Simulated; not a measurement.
# Al-27 NMR of the central transition in CsAlH₈N₄

Cell: a COD entry, ions relaxed with PBE at fixed cell.

Space group P4/n:1 (No. 85); a = 7.5630, c = 5.3540 Å.

```csv
site,Wyckoff,site symmetry,x,y,z
Cs,2c,4..,0.5000,0.0000,0.7538
Al,2a,-4..,0.5000,0.5000,0.0000
H5,8g,1,0.9766,0.1780,0.6052
H13,8g,1,0.8404,0.2779,0.8030
N,8g,1,0.9164,0.1683,0.7753
```

One atom of each set is listed.

Level of theory: DFT, r2SCAN, plane waves and PAW, scalar-relativistic, 500 eV cutoff, Γ-centred 4×4×5 k-points, Fermi–Dirac smearing 0.02 eV.

Al-27 has I = 5/2 and Q = 146.6 mb (Pyykkö 2018); at 35.2 T its Larmor frequency is ν₀ = 390.8 MHz. Only the quadrupole interaction is simulated: positions count from each site's isotropic chemical shift, and J coupling is left out, as are shift anisotropy and dipolar coupling, which fast spinning averages.

Simulated pattern of one Al site (fast magic-angle spinning, Gaussian broadening 0.02 kHz):

| offset (kHz) | height |
| --- | --- |
| -0.4062 | 0 |
| -0.3942 | 2 |
| -0.3823 | 5 |
| -0.3703 | 6 |
| -0.3583 | 6 |
| -0.3464 | 6 |
| -0.3344 | 6 |
| -0.3224 | 6 |
| -0.3105 | 7 |
| -0.2985 | 7 |
| -0.2866 | 7 |
| -0.2746 | 7 |
| -0.2626 | 12 |
| -0.2507 | 44 |
| -0.2387 | 81 |
| -0.2268 | 69 |
| -0.2148 | 53 |
| -0.2028 | 47 |
| -0.1909 | 44 |
| -0.1789 | 42 |
| -0.1670 | 41 |
| -0.1550 | 41 |
| -0.1430 | 42 |
| -0.1311 | 43 |
| -0.1191 | 45 |
| -0.1072 | 49 |
| -0.0952 | 54 |
| -0.0832 | 65 |
| -0.0713 | 90 |
| -0.0593 | 100 |
| -0.0474 | 40 |
| -0.0354 | 4 |

(1) Which |C_Q| and η does the pattern imply?

Results:

(1) The pattern spans 0.335 kHz before broadening and its centre of gravity is at -0.156 kHz, which fixes P_Q; the places of the horns and steps fix η. That gives P_Q = 3.19 MHz, |C_Q| = 3.19 MHz and η = 0.00. The sign of C_Q can't be read from the pattern.

An axis of threefold or higher order runs through Al, so V_zz lies along it and η is zero.

The largest force is 0.3 eV/Å, so the atoms aren't at the calculated equilibrium and relaxing them would move these values. With these PAW files V_zz is typically within 2 to 3 % of all-electron values, but misses above 10 % occur on Al. The entry's hydrogen positions were far off; the other atoms hardly move on relaxation.

Timing: the run behind this (28 atoms in its input) took 62 s on one thread of Arm Neoverse V2. Command: `dft run input.yaml --threads 1 --pin off --max-ram 2560MiB --backend cpu --events-out ev --progress --plain --runs-dir out`. The host was shared, and the program was a development build.
